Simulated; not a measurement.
This Cd3HgS4 structure is the end of a relaxation. The cell was found from a structure generator's guess, not taken from experiment.

All numbers below come from an electronic-structure code, DFT PBE, scalar-relativistic, plane waves, PAW. Cutoff 420 eV, Γ-centred mesh, Gaussian smearing, no spin polarisation.

```
Cd Hg S
1.0
     4.20790    0.00000    0.00000
    -2.10395    3.64415    0.00000
     0.00000    0.00000   13.69387
Cd Hg S
3 1 4
Cartesian
  0.0000 2.4294 6.8731
  2.1039 1.2147 3.4640
  2.1039 1.2147 10.2767
  0.0000 2.4294 0.0408
  0.0000 2.4294 2.6350
  0.0000 2.4294 9.4454
  2.1039 1.2147 6.0383
  2.1039 1.2147 12.8526
```

Formation energies are uncorrected and refer to the elements' standard structures at the same level. The references include crystalline Hg.

Task: Find its symmetry and describe it.

Result: P3m1 (No. 156), with Cd and Hg ordered on wurtzite sites. Conventional cell: a = 4.208 Å, c = 13.694 Å. Around Cd on its first site lie 4 S at 2.57 Å; around Cd on its second site lie 4 S at 2.57 Å; Hg is surrounded by 4 S at 2.58–2.59 Å; S on its first site is surrounded by 3 Cd at 2.57 Å and 1 Hg at 2.59 Å; 4 more sites not described.

Task: How far does it lie from the elements in energy?

Result: −0.531 eV/atom. A negative formation energy is needed for stability but isn't enough: competing phases decide.

Task: Is it a metal?

Result: No, the gap on the 12×12×4 mesh is 0.53 eV.

The last run used a 12×12×4 mesh (in the run's order of axes) for its 8-atom cell and Gaussian smearing of 0.02 eV. These runs have no spin–orbit coupling, which can matter for Hg. Kohn–Sham gaps at this level usually fall short of measured ones. The missing spin–orbit coupling can work the other way here. The reference form of S is held partly by dispersion forces, which this level lacks. A structure relaxed within its symmetry needn't be a true minimum.

Wall time of the runs with 8 atoms in the input, where recorded: PBE single point, 19 s; PBE cell relaxation (2 runs), 2.1 to 8.8 min each. They ran on one thread of AMD EPYC (Zen 3). Launch command: `dft run input.yaml --threads 1 --pin off --max-ram 2560MiB --backend cpu --events-out ev --progress --plain --runs-dir out`. This isn't a like-for-like benchmark. The hosts were shared with other jobs. The program was a development build.
